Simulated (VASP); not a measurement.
Wanted: the native input for a VASP 6.6.1 run.

```
Task                   : relaxation of the atoms
Functional             : LDA
Potentials or basis    : VASP PAW LDA potentials, release 64 (Pb_d, Se)
Cutoff                 : 520 eV
k mesh                 : 6 × 6 × 1
Occupations            : gaussian, width 0.03 eV
Spin                   : no spin polarisation
Dipole correction      : yes
Further INCAR settings : ALGO = Normal; EDIFF = 1e-06; IBRION = 2; EDIFFG = -0.01; NSW = 90
```

The structure of PbSe lies in POSCAR:

```
PbSe
1.0
    4.2760019800      0.0000000000      0.0000000000
    0.0000000000      4.2760019800      0.0000000000
    0.0000000000      0.0000000000     29.1179500000
Pb Se
6 6
Direct
    0.0000000000      0.0000000000      0.2404015400
    0.5000000000      0.5000000000      0.3442409200
    0.0000000000      1.0000000000      0.4480803100
    0.5000000000      0.5000000000      0.5519196900
    0.0000000000      1.0000000000      0.6557590800
    0.5000000000      0.5000000000      0.7595984600
    0.5000000000      0.5000000000      0.2404015400
    0.0000000000      1.0000000000      0.3442409200
    0.5000000000      0.5000000000      0.4480803100
    0.0000000000      1.0000000000      0.5519196900
    0.5000000000      0.5000000000      0.6557590800
    0.0000000000      1.0000000000      0.7595984600
```

The cell was built by a generator and needn't be a form met in nature.

These files were run (other wordings do the same):

INCAR

```
PREC = Accurate ; ENCUT = 520
EDIFF = 1E-6 ; ISMEAR = 0
SIGMA = 0.03 ; LREAL = False
LASPH = True ; NELM = 120
ALGO = Normal ; ISIF = 2
LWAVE = False ; LCHARG = False
LDIPOL = True ; IDIPOL = 3
DIPOL = 0.5 0.5 0.500 ; GGA = CA
IBRION = 2 ; NSW = 90
EDIFFG = -0.01 ; KPAR = 4
```

KPOINTS

```
regular mesh
0
Gamma
  6 6 1
```

Potentials or basis: VASP PAW LDA potentials, release 64 (Pb_d, Se).

Launch:

```sh
$ cat potpaw_LDA.64/Pb_d/POTCAR potpaw_LDA.64/Se/POTCAR > POTCAR
$ mpirun -np 4 vasp_std > vasp.out
```

It gave:

The energy gained by relaxing is 10.5 meV/atom, the ionic steps are 15 and the largest force after relaxing is 0.006 eV/Å. The band gap on the k mesh is 0.74 eV, direct.

Caveat: spin-orbit coupling is left out, which as a rule narrows the gap of such compounds by several tenths of an eV.

Run time: 21 min on 4 MPI ranks on Intel(R) Xeon(R) Platinum 8488C (Sapphire Rapids) (shared host), peak memory 0.62 GiB a rank.
